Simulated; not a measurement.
## Energy, volume and coordination in Zn2S

Level of theory: DFT PBE, scalar-relativistic, plane waves, PAW. Settings: cutoff 420 eV, Γ-centred meshes spaced at most about 0.3 Å⁻¹, and about 0.25 Å⁻¹ or finer for metals (2π included), Gaussian smearing. No spin polarisation.

All energies are static (0 K, no zero-point motion). Rows are sorted by volume; energies count from the lowest form computed. Coordination counts S atoms around Zn (those within 1.25 times the shortest such distance or 1.15 times the sum of covalent radii, 1.27 where that leaves under three; the shortest distance is added where it exceeds 1.18 times the sum of covalent radii; a slash parts the counts of unlike sites). The table shows 6 of 15 forms computed.

```csv
row,form,source,atoms,coordination,V (Å³/atom),gap on mesh (eV),ΔE (meV/atom)
1,Fd-3m,invented,6,Zn 6 from 3.0 Å,16.5,0,662
2,P-62m,invented,9,Zn 4/5 from 2.8 Å,17.7,0,?
3,"AlB2 type, P6/mmm",invented,3,Zn 6 from 3.0 Å,18.2,0,700
4,P-4m2,invented,9,Zn 2/2 from 3.5 Å/4,19.1,0,30
5,"anti-fluorite type, Fm-3m",invented,3,Zn 4,19.7,0,551
6,C2,invented,9,Zn 2/4/5 from 3.9 Å,19.8,0,0
```

The cell of row 2:

```
Zn S
1.0
     7.07300    0.00000    0.00000
    -3.53650    6.12540    0.00000
     0.00000    0.00000    3.67003
Zn S
6 3
Cartesian
  1.9609 0.0000 0.0000
  2.5561 4.4272 0.0000
  -0.9804 1.6982 0.0000
  4.1438 0.0000 1.8350
  1.4646 2.5368 1.8350
  -2.0719 3.5886 1.8350
  0.0000 4.0836 0.0000
  3.5365 2.0418 0.0000
  0.0000 0.0000 1.8350
```

Question: How far above the lowest form does the open row lie?

Answer: 0.53 eV/atom, which puts it above row 4 and below row 5. Counting S atoms around Zn, row 2 has Zn 4/5 from 2.8 Å and the lowest form (row 6) has Zn 2/4/5 from 3.9 Å.

An observed structure of this formula, if there is one, may be missing.

For metals, differences of a few meV/atom aren't resolved. Cells relaxed within their symmetry can be saddle points. Some candidate types were left out of the draw beforehand, so a known form may be missing.

The energies fall into two groups: rows 4 and 6 lie within 30 meV/atom of each other, while the other four forms lie more than half an eV per atom higher. What sets the low pair apart is an uneven division of the zinc. Some of it has sulfur at bonding distance, while other sites have their nearest sulfur only at 3.5 or 3.9 Å, too far for a Zn–S bond.

This suggests partial separation into sulfide-like and metal-like regions. Divalent zinc leaves two electrons per formula unit that sulfide cannot take up, and Zn–Zn bonding can accommodate them in 4s/4p states. The open row instead keeps all its zinc in contact with sulfur, partly through stretched bonds, which probably accounts for its cost. Fourfold coordination alone is not enough, as anti-fluorite shows, and volume does not order the energies either. The ranking does not show that any Zn2S form would survive against decomposition into ZnS and zinc metal.
